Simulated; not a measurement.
# Be started midway between two neighbours in cubic perovskite BaZrO3, 41 atoms, charge 0

All numbers below come from DFT, PBEsol, PAW, plane waves.

Command:

```sh
dft run in.yaml --threads 7 --pin off --max-ram 13300MiB --runs-dir r --events-out ev --progress --plain
```

The input less its lattice and atoms:

```yaml
crystal:
  symmetry: { detect: false }
kpoints:
  mp_grid: { grid: [1, 1, 1], shift: [0.25, 0.25, 0.25] }
hamiltonian:
  xc: pbesol
scf:
  occupations: { method: fermi_dirac, width: 0.01 }
relax:
  f_tol: 0.03
  max_steps: 80
  escape_saddle: false
  adjacent_minimum: "off"
output:
  forces: true
  eigenvalues: true
  populations: true
```

Start:

```xyz
41
Lattice="8.3620 0.0000 0.0000 0.0000 8.3620 0.0000 0.0000 0.0000 8.3620" Properties=species:S:1:pos:R:3 pbc="T T T"
Ba    8.3445    8.3437    0.0303
Ba    8.3242    8.3484    4.1917
Ba    8.3605    4.1840    0.0110
Ba    8.3437    4.1835    4.2075
Ba    4.1695    0.0014    0.0058
Ba    4.1918    8.3239    4.2128
Ba    4.2148    4.1755    0.0158
Ba    4.6946    4.6615    4.1379
Zr    2.1029    2.1167    2.0721
Zr    2.0741    2.0827    6.2942
Zr    2.0899    6.2715    2.0583
Zr    2.1202    6.2848    6.2248
Zr    6.2963    2.1007    2.0839
Zr    6.2700    2.1066    6.2772
Zr    6.2601    6.2285    2.1122
Zr    6.2821    6.3249    6.2880
O     2.0903    2.0826    8.3517
O     1.5606    1.5823    4.1884
O     2.0987    6.2425    0.0169
O     2.1250    6.2841    4.1633
O     6.3020    2.0939    0.0054
O     6.2909    2.1024    4.1923
O     6.2699    6.2905    0.0277
O     6.2682    6.3042    4.1944
O     0.0066    2.1261    2.1135
O     0.0079    2.0954    6.2576
O     0.0003    6.2456    2.0988
O     8.3451    6.2711    6.2721
O     4.1439    2.0707    2.1118
O     4.2131    2.1220    6.3330
O     4.1750    6.2625    2.0644
O     4.2418    6.2904    6.2623
O     2.1011    0.0129    2.0666
O     2.0662    8.3429    6.2757
O     2.0871    4.1823    2.1258
O     2.0726    4.1747    6.2641
O     6.2734    0.0570    2.1054
O     6.2908    8.3589    6.2833
O     6.2630    4.1965    2.0874
O     6.2624    4.1727    6.2425
Be    3.1451    3.1586    4.1708
```

Steps:

| step | energy less the first (eV) | largest force component (eV/Å) |
| --- | --- | --- |
| start | 0.000 | 3.694 |
| 1 | -1.844 | 2.937 |
| 2 | -3.206 | 2.085 |
| 3 | -3.239 | 5.940 |
| 4 | -3.618 | 1.265 |
| 5 | -4.091 | 0.314 |
| 6 | -4.213 | 0.393 |
| 7 | -4.389 | 0.914 |
| 8 | -4.727 | 1.032 |
| 9 | -5.020 | 0.961 |
| 10 | -5.354 | 0.795 |
| 11 | -5.735 | 0.552 |
| 12 | -5.902 | 0.700 |
| 13 | -6.055 | 0.922 |
| 14 | -6.235 | 0.749 |
| 15 | -6.401 | 0.263 |
| 16 | -6.448 | 0.233 |
| 17 | -6.459 | 0.115 |
| 18 | -6.461 | 0.187 |
| 19 | -6.472 | 0.111 |
| 20 | -6.481 | 0.060 |
| 21 | -6.481 | 0.072 |
| 22 | -6.484 | 0.037 |
| 23 | -6.486 | 0.025 |
| 24 | -6.488 | 0.065 |
| 25 | -6.489 | 0.043 |
| 26 | -6.491 | 0.088 |
| 27 | -6.492 | 0.060 |
| 28 | -6.494 | 0.057 |
| 29 | -6.496 | 0.077 |
| 30 | -6.498 | 0.032 |
| 31 | -6.499 | 0.018 |

A structure on the way, about -3.21 eV from the start:

```
Ba Zr O Be
1.0
     8.36196    0.00000    0.00000
     0.00000    8.36196    0.00000
     0.00000    0.00000    8.36196
Ba Zr O Be
8 8 24 1
Cartesian
  0.0133 0.0138 0.0105
  8.3178 8.3336 4.1792
  0.0162 4.1741 8.3523
  0.0151 4.1807 4.2049
  4.1633 0.0166 0.0013
  4.1863 0.0144 4.1919
  4.1891 4.1690 8.3490
  4.6408 4.6064 4.1151
  2.0569 2.0498 2.0629
  2.0558 2.0648 6.2947
  2.0969 6.2740 2.0710
  2.1036 6.2697 6.2494
  6.2870 2.0793 2.0955
  6.2654 2.1198 6.2755
  6.3217 6.3147 2.0382
  6.3279 6.3459 6.3435
  2.0986 2.1039 8.3609
  1.7271 1.7421 4.1850
  2.1110 6.2281 0.0049
  2.1411 6.2725 4.1858
  6.2818 2.1128 0.0186
  6.2693 2.1221 4.1880
  6.2803 6.2911 0.0155
  6.3329 6.3675 4.2083
  8.3306 2.1436 2.0529
  8.3442 2.1178 6.3259
  0.0086 6.2538 2.0960
  0.0160 6.2627 6.2782
  4.1604 2.0774 2.1118
  4.1968 2.0678 6.3477
  4.2199 6.2833 2.0729
  4.2238 6.2924 6.2604
  2.1096 8.3303 2.0203
  2.1043 8.3241 6.3322
  2.0847 4.1633 2.1334
  2.0485 4.1829 6.2738
  6.2713 0.0220 2.1007
  6.2819 0.0153 6.2883
  6.2769 4.2288 2.0823
  6.2796 4.2170 6.2513
  2.8595 2.8882 4.1926
```

End:

```
Ba Zr O Be
1.0
     8.36196    0.00000    0.00000
     0.00000    8.36196    0.00000
     0.00000    0.00000    8.36196
Ba Zr O Be
8 8 24 1
Direct
  0.99354 0.99493 0.99848
  0.99713 0.00075 0.50112
  0.98796 0.49985 0.00080
  0.96186 0.51377 0.49844
  0.51071 0.99222 0.00611
  0.50923 0.00163 0.50562
  0.51567 0.49760 0.00641
  0.54597 0.51279 0.51316
  0.25120 0.23764 0.23783
  0.25298 0.23895 0.76333
  0.25322 0.74637 0.25621
  0.25383 0.74503 0.74756
  0.75132 0.24864 0.24996
  0.75353 0.24907 0.75388
  0.75286 0.75474 0.24872
  0.75402 0.75480 0.75452
  0.25090 0.30022 0.99897
  0.25572 0.22430 0.49795
  0.25298 0.69904 0.99730
  0.25614 0.79456 0.49857
  0.75711 0.24622 0.00173
  0.75660 0.25733 0.50086
  0.76063 0.75790 0.99997
  0.75557 0.75476 0.49950
  0.00451 0.25310 0.24540
  0.00517 0.24525 0.75336
  0.00428 0.74209 0.24766
  0.00455 0.75179 0.74345
  0.49997 0.24219 0.24047
  0.50141 0.25507 0.75254
  0.50256 0.74837 0.24172
  0.50436 0.74123 0.74744
  0.24841 0.99526 0.21347
  0.25849 0.99585 0.78341
  0.25792 0.49014 0.33418
  0.24901 0.49065 0.66573
  0.75226 0.00182 0.25693
  0.74586 0.00198 0.74845
  0.74573 0.50217 0.24939
  0.75741 0.50129 0.75933
  0.25472 0.40853 0.49969
```

Self-consistency was reached.

Time: 2.4 min of wall time on 7 threads of a Neoverse-V2 processor, on a host shared with other runs; peak host memory 1.2 GiB.

Q: How much energy did the relaxation gain, and which atom moved most?

A: 6.50 eV in 31 steps, from a start with small random displacements (neighbours that lie too close to an added atom are first pushed off) (the gain also holds any tilting of the ideal host); atom 41 (Be) moved 1.05 Å, the median atom 0.10 Å (drift of the whole cell removed).

The run had no spin, and a state with a moment may lie lower. The one k point has no symmetry partners, which can distort the end along one axis.
